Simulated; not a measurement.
**LaSb: pressure up to the limit of the methods**

The task here is to estimate one member of a computed series from the others.

Method: DFT, PBE, PAW with the program's default frozen-core files, scalar-relativistic.

## The system as given

The structure is cubic, space group Fm-3m (No. 225). Conventional cell: a = 6.214 Å, b = 6.214 Å, c = 6.214 Å, α = 90.00°, β = 90.00°, γ = 90.00°. La (site symmetry m-3m) has 6 Sb at 3.11 Å as nearest neighbours. Sb (site symmetry m-3m) has 6 La at 3.11 Å as nearest neighbours.

Structure file:

```
La Sb
1.0
     0.00000    3.10723    3.10723
     3.10723    0.00000    3.10723
     3.10723    3.10723    0.00000
La Sb
1 1
Cartesian
  0.0000 0.0000 0.0000
  3.1072 3.1072 3.1072
```

Whether this phase is the stable one at these pressures isn't tested.

Atoms are numbered in the order of the input: La1, Sb2.

The first run:

input.yaml

```yaml
crystal:
  lattice:
    - [0.0, 3.107232506, 3.107232506]
    - [3.107232506, 0.0, 3.107232506]
    - [3.107232506, 3.107232506, 0.0]
  atoms:
    - { symbol: La, position: [0.0, 0.0, 0.0] }
    - { symbol: Sb, position: [0.5, 0.5, 0.5] }
kpoints:
  mp_grid: { grid: [11, 11, 11] }
scf:
  occupations: { method: fermi_dirac, width: 0.05 }
hamiltonian:
  xc: pbe
  pseudopotentials: { kind: paw }
output:
  forces: true
  stress: true
relax:
  f_tol: 0.005
  max_steps: 40
  cell: {}
```

The run is started by

```bash
dft run input.yaml --threads 1 --pin off --max-ram 2048MiB --backend cpu --events-out ev --progress --plain --runs-dir out
```

Among the steps run: Cell relaxed at zero pressure, PAW; Volume scaled by 1, PAW; Volume scaled by 0.88, PAW; Volume scaled by 0.78, PAW; Volume scaled by 0.68, PAW; Volume scaled by 0.58, PAW; Volume scaled by 0.58, PAW (partial_waves polarizable); Volume scaled by 0.5, PAW; Volume scaled by 0.43, PAW; Volume scaled by 0.43, PAW (cutoff 600 eV).

One table of the session follows, with a row left open; its other results are not shown here.

| method | volume over the first | volume (Å³/atom) | pressure (GPa) |
| --- | --- | --- | --- |
| PAW | 1 | 35.097 | 0.02 |
| PAW | 0.88 | 30.885 | 8.66 |
| PAW | 0.78 | 27.376 | 21.36 |
| PAW | 0.68 | 23.866 | 43.42 |
| PAW | 0.58 | 20.356 | 83.73 |
| PAW | 0.5 | ? | ? |
| PAW | 0.43 | 15.092 | 226.44 |
| PAW (cutoff 600 eV) | 0.43 | 15.092 | 226.36 |
| PAW (partial_waves polarizable) | 0.58 | 20.356 | 83.73 |

**Question.** Estimate the row for PAW, 0.5.

**Answer.** volume (Å³/atom): 17.549; pressure (GPa): 140.34. In the column «volume (Å³/atom)» it lies between PAW (cutoff 600 eV), 0.43 (15.092) and PAW, 0.58 (20.356).

Cost: 10 timed runs behind this (inputs of 2 atoms) took 3.4 to 17 s of wall time each (median 4.2 s), on one thread of Arm Neoverse V1. The hosts were shared, so the times are rough. The program was a development build.
